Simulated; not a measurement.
ZnCdTe2 as one 8-atom ordering (I-42d) on the zincblende lattice at its r2SCAN geometry, run in a PAW code at 3 levels of theory. All values are calculated for a non-magnetic cell, which may be hypothetical.

The PBE+SOC input:
```yaml
crystal:
  lattice:
    - [-3.1766346455, 3.1766346455, 6.2865336505]
    - [3.1766346455, -3.1766346455, 6.2865336505]
    - [3.1766346455, 3.1766346455, -6.2865336505]
  atoms:
    - { symbol: Zn, position: [0.0, 0.0, 0.0] }
    - { symbol: Te, position: [0.375, 0.3506163536, 0.4756163536] }
    - { symbol: Zn, position: [0.75, 0.25, 0.5] }
    - { symbol: Te, position: [0.1006163536, 0.625, -0.0243836464] }
    - { symbol: Cd, position: [0.5, 0.5, 0.0] }
    - { symbol: Te, position: [0.875, 0.8993836464, 0.5243836464] }
    - { symbol: Cd, position: [0.25, 0.75, 0.5] }
    - { symbol: Te, position: [0.6493836464, 0.125, 0.0243836464] }
kpoints:
  mp_grid: { grid: [6, 6, 6] }
  band_path:
    path:
      - [0.0, 0.0, 0.0]
      - [0.0, 0.0, 0.5]
      - [0.25, 0.25, 0.25]
      - [0.0, 0.5, 0.0]
      - [0.5, 0.5, -0.5]
      - [0.3138339995, 0.6861660005, -0.3138339995]
      - [-0.3138339995, 0.3138339995, 0.3138339995]
      - [-0.127667999, 0.127667999, 0.5]
      - [0.5, 0.5, -0.127667999]
    npoints: 1
hamiltonian:
  xc: pbe
scf:
  occupations: { method: fermi_dirac, width: 0.02 }
  n_extra_bands: 12
magnetization:
  noncollinear: true
  spin_orbit: true
output:
  forces: true
  stress: true
  eigenvalues: true
```

Main results, then, where recorded, the levels near the gap in eV from the Fermi energy (columns number the bands from 0), one row a point of the path (Γ, X, P, N, M, S, S₀, R, G):
```
Crystal: 8 atoms, lattice volume = 253.750 Å³
Symmetry: 8 space group operations + 8 with time reversal
Magnetic group: BNS 122.334 (UNI 994)
```
```
Basis set: ecut = 420 eV, 4933 PW (Γ)
Bands: 140, of which v1, the nominal top of the filled ones, is band 128 counted from 1 (127 counted from 0)
k-points: 30 of 216 (time reversal used)
Free energy (F): -51086.817886 eV
Fermi energy:    7.616372 eV
--- Forces (eV/Å), atoms counted from 1 ---
  atom   1  Zn      0.00000      0.00000      0.00000
  atom   2  Te      0.02557      0.00000      0.00000
  atom   3  Zn      0.00000      0.00000      0.00000
  atom   4  Te      0.00000      0.02557      0.00000
  atom   5  Cd      0.00000      0.00000      0.00000
  atom   6  Te    -0.02557      0.00000      0.00000
  atom   7  Cd      0.00000      0.00000      0.00000
  atom   8  Te      0.00000    -0.02557      0.00000
--- Stress (GPa, compression-positive) ---
        1.265823       0.000000       0.000000
        0.000000       1.265823       0.000000
        0.000000       0.000000       1.282539
  P = ⅓ Tr σ = 1.2714 GPa (12.714 kbar)
```

PBE+SOC gives a direct gap of 0.62 eV at Γ.

r2SCAN. Against the first input these blocks differ (the band path and keys that only write files left aside):
```yaml
hamiltonian:
  xc: r2scan
scf:
  occupations: { method: fixed }
  n_extra_bands: 6
```
(magnetization left out)

```
Basis set: ecut = 500 eV, 6491 PW (Γ)
Bands: 70, of which v1, the nominal top of the filled ones, is band 64 counted from 1 (63 counted from 0)
k-points: 30 of 216 (time reversal used)
Free energy (F): -51171.504793 eV
Fermi energy:    6.774513 eV
--- Forces (eV/Å), atoms counted from 1 ---
  atom   1  Zn      0.00000      0.00000      0.00000
  atom   2  Te    -0.00055      0.00000      0.00000
  atom   3  Zn      0.00000      0.00000      0.00000
  atom   4  Te      0.00000    -0.00055      0.00000
  atom   5  Cd      0.00000      0.00000      0.00000
  atom   6  Te      0.00055      0.00000      0.00000
  atom   7  Cd      0.00000      0.00000      0.00000
  atom   8  Te      0.00000      0.00055      0.00000
--- Stress (GPa, compression-positive) ---
       -0.006060       0.000000       0.000000
        0.000000      -0.006060       0.000000
        0.000000       0.000000      -0.010386
  P = ⅓ Tr σ = -0.0075 GPa (-0.075 kbar)
```
```tsv
band_60	band_61	band_62	band_63	band_64	band_65	band_66
-1.909	-0.014	-0.014	0.000	1.418	2.703	2.796
-0.809	-0.809	-0.761	-0.761	2.185	2.185	3.524
-0.889	-0.889	-0.795	-0.795	2.798	2.798	3.014
-1.477	-1.413	-0.847	-0.842	3.385	3.636	3.940
-1.210	-1.210	-1.121	-1.121	2.787	2.787	2.892
-1.511	-1.464	-0.764	-0.709	2.962	3.438	3.614
-1.511	-1.464	-0.764	-0.709	2.962	3.438	3.614
-0.886	-0.886	-0.863	-0.863	2.448	2.448	3.890
-0.886	-0.886	-0.863	-0.863	2.448	2.448	3.890
```

The r2SCAN gap is direct at Γ: 1.42 eV. The mean stress is close to zero (-0.01 GPa).

**Question.** In the first input these blocks are replaced (the band path and keys that only write files left aside):
```yaml
kpoints:
  mp_grid: { grid: [4, 4, 4] }
hamiltonian:
  xc: pbe0
scf:
  occupations: { method: fixed }
  n_extra_bands: 6
```
(magnetization left out)
What comes out?

**Answer.**
```
Basis set: ecut = 420 eV, 4933 PW (Γ)
Bands: 70, of which v1, the nominal top of the filled ones, is band 64 counted from 1 (63 counted from 0)
k-points: 13 of 64 (time reversal used)
Exchange kernel: α = 0.2500, full range, Wigner–Seitz truncation, v(0) = 22159.1973 eV·Å³, q-mesh 4×4×4
hybrid outer 1: dexx = +6.797e-2 eV, tail = 4.00e-4 eV
hybrid outer 2: dexx = +7.634e-6 eV, tail = 1.68e-7 eV, Δε = 4.43e-3 eV, ΔF = 3.78e-4 eV/Å
hybrid outer 3: dexx = +3.409e-9 eV, tail = 3.09e-9 eV, Δε = 2.14e-4 eV, ΔF = 3.14e-5 eV/Å
Free energy (F): -51091.692560 eV
Fermi energy:    6.206230 eV
--- Forces (eV/Å), atoms counted from 1 ---
  atom   1  Zn      0.00000      0.00000      0.00000
  atom   2  Te      0.07943      0.00000      0.00000
  atom   3  Zn      0.00000      0.00000      0.00000
  atom   4  Te      0.00000      0.07943      0.00000
  atom   5  Cd      0.00000      0.00000      0.00000
  atom   6  Te    -0.07943      0.00000      0.00000
  atom   7  Cd      0.00000      0.00000      0.00000
  atom   8  Te      0.00000    -0.07943      0.00000
--- Stress (GPa, compression-positive) ---
        0.229196       0.000000       0.000000
        0.000000       0.229196       0.000000
        0.000000       0.000000       0.277808
  P = ⅓ Tr σ = 0.2454 GPa (2.454 kbar)
```
```tsv
band_60	band_61	band_62	band_63	band_64	band_65	band_66
-2.038	-0.014	-0.014	0.000	2.400	3.814	3.822
-0.864	-0.864	-0.812	-0.812	3.247	3.247	4.686
-0.954	-0.954	-0.848	-0.848	3.889	3.889	4.142
-1.580	-1.516	-0.911	-0.898	4.586	4.817	5.143
-1.298	-1.298	-1.204	-1.204	3.896	3.896	3.918
-1.619	-1.573	-0.818	-0.759	4.063	4.587	4.802
-1.619	-1.573	-0.818	-0.759	4.063	4.587	4.802
-0.943	-0.943	-0.918	-0.918	3.517	3.517	5.115
-0.943	-0.943	-0.918	-0.918	3.517	3.517	5.115
```
With PBE0 the gap is 2.40 eV and direct, at Γ. The mean stress, +0.2 GPa, is small, and the program warns that its thresholds are loose for a hybrid's stress.

Small level splittings and stresses of the hybrids carry the error of their coarser meshes.

Totals of different functionals, or with and without spin-orbit coupling, can't be compared.

Only the levels marked +SOC include spin-orbit coupling.

Time and hardware: 6 timed runs behind this (inputs of 8 atoms) needed 16 s to 2.5 min of wall time each (median 70 s), on 2 threads of AMD EPYC 7R13 (Zen 3), plus one NVIDIA H100 GPU for 2 of the runs. For example: r2SCAN single point, 44 s on 2 threads; PBE band structure, 48 s on 2 threads; PBE relaxation, 93 s on 2 threads; PBE0 single point, 2.2 min on one NVIDIA H100 GPU, with 2 threads; r2SCAN relaxation, 2.5 min on 2 threads. Launch command of the longest: `dft run input.yaml --threads 2 --pin off --max-ram 20275MiB --backend cpu --events-out ev --progress --plain --runs-dir out`. The times give a sense of scale, and aren't a controlled comparison. The hosts were shared, so the times are rough. The program was a development build.
